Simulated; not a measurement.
Method: DFT PBE, scalar-relativistic, plane waves, PAW. All cells share a 420 eV cutoff and Γ-centred k meshes spaced at most about 0.3 Å⁻¹ (about 0.25 or finer for metals, 2π included). Spin is collinear in cells that carry moments; the others ran without spin or lost their moments.

Each guess is relaxed in cell and atoms at zero pressure, on a coarse mesh first where it starts far from rest and then on a converged one. The steps can't lower the symmetry of the start, but it can rise. Energies are static (0 K, no zero-point motion).

Two unrelaxed guesses for Zr2VSe3:

A. (collinear spin from parallel moments)

Space group I4/mmm (No. 139). a = 5.750 Å, b = 5.750 Å, c = 8.599 Å, α = 90.00°, β = 90.00°, γ = 90.00°
```csv
atom,site,symmetry,x,y,z
Zr,4e,4mm,0.5000,0.5000,0.2027
V,2a,4/mmm,0.0000,0.0000,0.0000
Se,4c,mmm.,0.0000,0.5000,0.0000
Se,2b,4/mmm,0.5000,0.5000,0.0000
```

B. (collinear spin from parallel moments)

Space group P4/mmm (No. 123). a = 4.132 Å, b = 4.132 Å, c = 8.721 Å, α = 90.00°, β = 90.00°, γ = 90.00°
| atom | site | symmetry | x | y | z |
| --- | --- | --- | --- | --- | --- |
| Zr | 1b | 4/mmm | 0.0000 | 0.0000 | 0.5000 |
| Zr | 1c | 4/mmm | 0.5000 | 0.5000 | 0.0000 |
| V | 1a | 4/mmm | 0.0000 | 0.0000 | 0.0000 |
| Se | 2g | 4mm | 0.0000 | 0.0000 | 0.7241 |
| Se | 1d | 4/mmm | 0.5000 | 0.5000 | 0.5000 |

Question: Where do they end, and which end is lower?

Answer: B ends lower, by 0.94 eV/atom. A: I4/mmm at 23.7 Å³/atom → I4/mmm at 23.1 Å³/atom; B: P4/mmm at 24.8 Å³/atom → P4/mmm at 23.8 Å³/atom. Counting Se atoms around V and Zr (those within 1.25 times the shortest such distance or 1.15 times the sum of covalent radii, 1.27 where that leaves under three; a plus sign parts nearer from farther groups; the shortest distance is added where it exceeds 1.18 times the sum of covalent radii; a slash parts the counts of unlike sites), the end of A has Zr 1+8, V 4 and the end of B has Zr 6/8 from 3.5 Å, V 2. The end of A holds Se–Se nets (shortest 2.59 Å); in the end of B the shortest Se–Se distance is 3.79 Å. End of A. Conventional cell: a = 5.177 Å, c = 10.365 Å. Around Zr lie 1 V at 2.51 Å, 1 Se at 2.68 Å, 8 Se at 3.60–3.72 Å and 4 Zr at 3.66 Å; V has 2 Zr at 2.51 Å and 4 Se at 2.59 Å; Se on a site of symmetry mmm has 2 Se at 2.59 Å and 2 V at 2.59 Å; 1 more site not described. End of B. Conventional cell: a = 3.798 Å, c = 9.902 Å. Zr on its first site has 6 Se at 2.67–2.69 Å; around V lie 2 Se at 2.28 Å and 4 Zr at 2.69 Å; around Se on a site of symmetry 4mm lie 1 V at 2.28 Å and 1 Zr at 2.67 Å; 2 more sites not described.

Ends held by symmetry can be saddle points. In P4/mmm an odd number of electrons in the primitive cell allows no gap without spin; a larger cell or a magnetic state could open one. No Hubbard U is applied to the 3d shell of V. Another magnetic order may lie lower.
